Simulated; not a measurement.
The guess for Li₂HRh₂ was made by a generator: species swapped into a database cell of Er2InNi2 (P4/mbm, No. 127), with Li on the Er sites, H on the In sites and Rh on the Ni sites. The dimensions are guesses.

```cif
data_structure
_symmetry_space_group_name_H-M 'P 1'
_symmetry_Int_Tables_number 1
_cell_length_a 6.1974
_cell_length_b 6.1974
_cell_length_c 2.9396
_cell_angle_alpha 90.000
_cell_angle_beta 90.000
_cell_angle_gamma 90.000
_cell_volume 112.90
loop_
_atom_site_label
_atom_site_type_symbol
_atom_site_fract_x
_atom_site_fract_y
_atom_site_fract_z
_atom_site_occupancy
Li1 Li 0.17408 0.67408 0.50000 1
Li2 Li 0.82592 0.32592 0.50000 1
Li3 Li 0.32592 0.17408 0.50000 1
Li4 Li 0.67408 0.82592 0.50000 1
H1 H 0.50000 0.50000 0.00000 1
H2 H 0.00000 0.00000 0.00000 1
Rh1 Rh 0.61914 0.11914 0.00000 1
Rh2 Rh 0.38086 0.88086 0.00000 1
Rh3 Rh 0.88086 0.61914 0.00000 1
Rh4 Rh 0.11914 0.38086 0.00000 1
```

Computed with DFT PBE, scalar-relativistic, plane waves, PAW. Cutoff 420 eV, Gaussian smearing, Γ-centred meshes. Cell and atoms relax first on a coarse mesh, the cell is then made exact in the group found at 0.06 to 0.08 Å, and last on a converged mesh; the steps can't lower the symmetry of their start. No spin polarisation.

A guess keeps its type if space group and coordination stay and the shape of the cell changes little (axis ratios within about 15 %, angles within 6°); the volume may change.

Question: Does this structure survive the relaxation?

Answer: It doesn't keep its type. The symmetry stays P4/mbm (No. 127). The volume per atom grows by 5.5 %, from 11.3 to 11.9 Å³. The shortest distance goes from 2.09 Å (Rh–Rh) to 1.91 Å (H–Rh). The ratio c/a of the conventional cell changes by a factor of 1.79. Counting neighbours within 15 % of an atom's shortest distance, the start has H 12, Li 6, Rh 7 and the end H 4, Li 7, Rh 2. In detail, at the end Li has 1 Li at 2.40 Å, 2 Rh at 2.49 Å, 4 Li at 2.75 Å, 4 Rh at 2.84 Å and 4 H at 2.94 Å; H has 4 Rh at 1.91 Å and 8 Li at 2.94 Å; Rh has 2 H at 1.91 Å, 2 Li at 2.49 Å, 5 Rh at 2.64–2.70 Å and 4 Li at 2.84 Å.

```yaml
crystal:
  lattice:
    - [5.19113, 0.00000, 0.00000]
    - [0.00000, 5.19113, 0.00000]
    - [0.00000, 0.00000, 4.41848]
  atoms:
    - { symbol: Li, position: [0.16365, 0.66365, 0.50000] }
    - { symbol: Li, position: [0.83635, 0.33635, 0.50000] }
    - { symbol: Li, position: [0.33635, 0.16365, 0.50000] }
    - { symbol: Li, position: [0.66365, 0.83635, 0.50000] }
    - { symbol: H, position: [0.50000, 0.50000, 0.00000] }
    - { symbol: H, position: [0.00000, 0.00000, 0.00000] }
    - { symbol: Rh, position: [0.67990, 0.17990, 0.00000] }
    - { symbol: Rh, position: [0.32010, 0.82010, 0.00000] }
    - { symbol: Rh, position: [0.82010, 0.67990, 0.00000] }
    - { symbol: Rh, position: [0.17990, 0.32010, 0.00000] }
```

Energies over the elements count from the elements' standard structures at the same level (H₂ as a molecule), with no fitted energy shifts.

Question: At what energy does it end?

Answer: −0.13 eV/atom.

The last run used a 6×6×8 mesh (in the run's order of axes) for its 10-atom cell and Gaussian smearing of 0.10 eV. The cell is a metal run without spin, though a test with spin on the coarse mesh kept 0.4 μB a cell, so a magnetic state probably lies lower. With hydrogen, zero-point motion can shift formation energies by some tens of meV/atom. Symmetry constrained the relaxation, so the result can be a saddle point. Another cell of the same search, in P-3m1, lies 32 meV/atom lower, so this cell isn't the stable form at this level.

Wall times, where recorded: PBE single point (10 atoms), 34 s; PBE cell relaxation (3 runs, 5 to 10 atoms), 32 to 97 s each. They ran on one thread of AMD EPYC 7R43 (Zen 3). Launch command: `dft run input.yaml --threads 1 --pin off --max-ram 2560MiB --backend cpu --events-out ev --progress --plain --runs-dir out`. The times give a sense of scale, and aren't a controlled comparison. The hosts were shared with other jobs. The program was a development build.
